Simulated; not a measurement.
## Electrostatic potentials at the O nuclei in Na₂MoO₄ under strain

Cell: an entry of the Crystallography Open Database (COD), relaxed with PBE at fixed cell and then changed (equal xy, yz and zx engineering shear strains of -4 %).

```
Na Mo O
1.0
    -0.18218    4.46335    4.46335
     4.46335   -0.18218    4.46335
     4.46335    4.46335   -0.18218
Na Mo O
4 2 8
Direct
  0.62500 0.62500 0.62500
  0.12500 0.62500 0.62500
  0.62500 0.62500 0.12500
  0.62500 0.12500 0.62500
  0.00000 0.00000 0.00000
  0.25000 0.25000 0.25000
  0.88707 0.88707 0.88707
  0.91120 0.36293 0.36293
  0.88707 0.88707 0.33880
  0.36293 0.91120 0.36293
  0.33880 0.88707 0.88707
  0.36293 0.36293 0.36293
  0.88707 0.33880 0.88707
  0.36293 0.36293 0.91120
```

Atoms are numbered from 1 in the order listed; like atoms form one site, named after its first atom.

Level of theory: DFT, PBE, plane waves and PAW, scalar-relativistic, 420 eV cutoff, Γ-centred 4×4×4 k-points, Fermi–Dirac smearing 0.02 eV.

The potential at a nucleus is that of all electrons and the other nuclei. A higher potential binds the core electrons more strongly, so differences between sites of one element are the initial-state part of core-level shifts.

Problem. Rank the O sites by the potential at the nucleus, lowest first, and give each against the lowest.
A. atom 7: 1 Mo at 1.71 Å; also 3 Na at 2.38 Å
B. atom 8: 1 Mo at 1.81 Å; also 3 Na at 2.39–2.40 Å

Solution. B (0.00 V), A (0.40 V).

The atoms aren't relaxed in the changed cell (largest force 3.1 eV/Å).

Cost: the run behind this (14 atoms in its input) took 14 s (wall time) on one thread of Arm Neoverse V2. Launch command: `dft run input.yaml --threads 1 --pin off --max-ram 2560MiB --backend cpu --events-out ev --progress --plain --runs-dir out`. The host was shared, so the time is rough. The program was a development build.
